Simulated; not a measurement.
## Al, simple cubic: geometry optimisation

Computed with DFT, revPBE, plane waves (420 eV) with PAW, scalar-relativistic. The PAW files were generated under PBE, with cores re-solved for the functional.

k-point mesh 12×12×12, Fermi-Dirac smearing 0.1 eV, no spin polarisation. Cell and atoms relax.

Starting structure:

```yaml
crystal:
  lattice:
    - [2.6173666896, 0.0, 0.0]
    - [0.0, 2.6173666896, 0.0]
    - [0.0, 0.0, 2.6173666896]
  atoms:
    - { symbol: Al, position: [0.0, 0.0, 0.0] }
hamiltonian:
  xc: revpbe
  pseudopotentials:
    kind: paw
    paw:
      Al: "pseudopotentials/Al.paw"
basis:
  ecutwfc: 420
  fft_grid_basis: typed
kpoints:
  mp_grid: { grid: [12, 12, 12], shift: [0, 0, 0] }
magnetization:
  spin_polarized: false
scf:
  occupations: { method: fermi_dirac, width: 0.1 }
relax:
  max_steps: 60
  f_tol: 0.01
  cell: {}
```

What cell does the relaxation end in?

Pm-3m with a = 2.735 Å; 20.46 Å³ per atom against 17.93 at the start (14.1 %).

How much energy does the relaxation gain?

67.4 meV per atom.

Path of the relaxation (the plane waves are chosen anew near the end, which can shift the energy a little):

```tsv
step	E − E(final) (meV/atom)	V (Å³/atom)	P (GPa)	max force (eV/Å)
0	67.39	17.931	9.61	0.000
1	3.39	19.940	1.42	0.000
2	1.44	20.337	0.26	0.000
3	1.38	20.426	0.01	0.000
4	0.01	20.426	0.11	0.000
5	0.01	20.465	0.00	0.000
6	0.00	20.465	0.00	0.000
```

Time and hardware: the revPBE relaxation behind this took 2.6 s (wall time) on 2 threads of Arm Neoverse V1. The host was shared, and the program was a development build.
